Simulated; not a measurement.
InRh, DFT, PBE, all-electron LAPW, scalar-relativistic, on 1 thread of Arm Neoverse V1 (shared host).

Command: `dft run input.yaml --threads 1 --pin off --max-ram 2048MiB --backend cpu --events-out ev --progress --plain --runs-dir out`

```yaml
crystal:
  lattice:
    - [3.2371941327, 0.0, 0.0]
    - [0.0, 3.2371941327, 0.0]
    - [0.0, 0.0, 3.2371941327]
  atoms:
    - { symbol: In, position: [0.5, 0.5, 0.5] }
    - { symbol: Rh, position: [0.0, 0.0, 0.0] }
kpoints:
  mp_grid: { grid: [13, 13, 13] }
  band_path:
    path:
      - [0.0, 0.0, 0.0]
      - [0.0, 0.5, 0.0]
      - [0.5, 0.5, 0.0]
      - [0.0, 0.0, 0.0]
      - [0.5, 0.5, 0.5]
      - [0.0, 0.5, 0.0]
      - [0.5, 0.5, 0.5]
      - [0.5, 0.5, 0.0]
    npoints: 14
scf:
  occupations: { method: fermi_dirac, width: 0.05 }
hamiltonian:
  xc: pbe
  pseudopotentials: { kind: all_electron, lapw: { basis_error: 0.0005 } }
output:
  forces: true
  stress: true
  eigenvalues: true
  populations: true
  dos: { projected: true, de: 0.2, e_range: [-14, 8] }
```

(1) How large is the problem that the program sets up?

(2) About how long does it take?

Results:

(1) 84 irreducible k-points, 365 plane waves at Γ, 29 bands.

(2) 45 s of wall time for 9 SCF iterations. Times on shared machines scatter by tens of per cent.
